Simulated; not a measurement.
## LuPO4: ¹⁷⁵Lu nuclear quadrupole resonance

Cell: a structure deposited in the COD, its atoms then relaxed with PBE in this cell.

Space group I4_1/amd:1 (No. 141); a = 6.7914, c = 5.9585 Å.

| site | Wyckoff | site symmetry | x | y | z |
| --- | --- | --- | --- | --- | --- |
| Lu | 4a | -4m2 | 0.0000 | 0.5000 | 0.2500 |
| P | 4b | -4m2 | 0.0000 | 0.0000 | 0.5000 |
| O | 16h | .m. | 0.0000 | 0.1776 | 0.3371 |

One atom of each set is listed; the run and its k-mesh use a cell of 12 atoms with edges of 5.65, 5.65, 5.65 Å.

All values are calculated (DFT, r2SCAN, plane waves and PAW, scalar-relativistic, 500 eV cutoff, Γ-centred 6×6×6 k-points, Fermi–Dirac smearing 0.02 eV), not measured.

¹⁷⁵Lu: I = 7/2, Q = 3490 mb (year-2017 value). Static lattice, zero field.

Q: The simulated lines lie at 13.9, 27.8, 41.7 MHz. What are |C_Q|, η and |V_zz| at Lu?

A: For I = 7/2 and η = 0 the lines are |C_Q|/14 times 1, 2 and 3; η shifts the lowest up most. Here |C_Q| = 195 MHz, η = 0.00 and |V_zz| = 2.31 × 10²¹ V/m². The calculation gives V_zz negative; the lines don't show the sign. The site has 8 O at 2.25–2.34 Å.

An axis of threefold or higher order runs through Lu, so V_zz lies along it and η is zero.

The largest force is 0.5 eV/Å, so the atoms aren't at the calculated equilibrium and relaxing them would move these values. Without spin–orbit coupling the gradients at and beside Lu can be off by some per cent, at some sites by more.

Time and hardware: the run behind this (12 atoms in its input) needed 42 s on one thread of Arm Neoverse V2. Launch command: `dft run input.yaml --threads 1 --pin off --max-ram 2560MiB --backend cpu --events-out ev --progress --plain --runs-dir out`. The host was shared, and the program was a development build.
